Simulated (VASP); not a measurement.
A run of VASP 6.6.1:

File INCAR:

```
SYSTEM = HfS2
ALGO     = Normal         ! electronic algorithm
DIPOL    = 0.5 0.5 0.500
EDIFF    = 1E-6           ! SCF threshold, eV
ENCUT    = 520            ! plane-wave cutoff, eV
GGA      = PE             ! functional
IDIPOL   = 3            
ISIF     = 2              ! what is computed and relaxed
ISMEAR   = 0              ! smearing method
IVDW     = 12             ! dispersion correction
LASPH    = .TRUE.         ! aspherical terms in the spheres
LCHARG   = .TRUE.         ! write CHGCAR
LDIPOL   = .TRUE.       
LELF     = .TRUE.         ! ELF
LREAL    = .FALSE.        ! projectors in reciprocal space
LVACPOTAV= .TRUE.       
LVHAR    = .TRUE.       
LWAVE    = .FALSE.        ! write WAVECAR
NBANDS   = 18             ! bands
NELM     = 100            ! most SCF steps
PREC     = Accurate       ! precision mode
SIGMA    = 0.02           ! smearing width, eV
```

File KPOINTS:

```
k-points
0
G
  9 9 1
  0 0 0
```

The input POSCAR:

```
HfS2
1.0
    3.3250000000      0.0000000000      0.0000000000
   -1.6625000000      2.8795344676      0.0000000000
    0.0000000000      0.0000000000     32.0000000000
Hf S
1 2
Direct
    0.0000000000      0.0000000000      0.5000000000
    0.3333333333      0.6666666667      0.5473593750
    0.3333333333      0.6666666667      0.4526406250
```

Potentials or basis: VASP PAW PBE potentials, release 64 (Hf_pv, S).

Command:

```bash
$ cat potpaw_PBE.64/Hf_pv/POTCAR potpaw_PBE.64/S/POTCAR > POTCAR
$ mpirun -np 1 vasp_std > vasp.out
```

Hardware: 1 thread of Intel(R) Xeon(R) Platinum 8559C (Emerald Rapids), on a shared host.

**Question.** How long does it take, and how much memory?

**Answer.** It took 90 s on 1 thread of Intel(R) Xeon(R) Platinum 8559C (Emerald Rapids), with other jobs on the host, peak memory 0.45 GiB. Counts: scf iterations 23, k points 12.
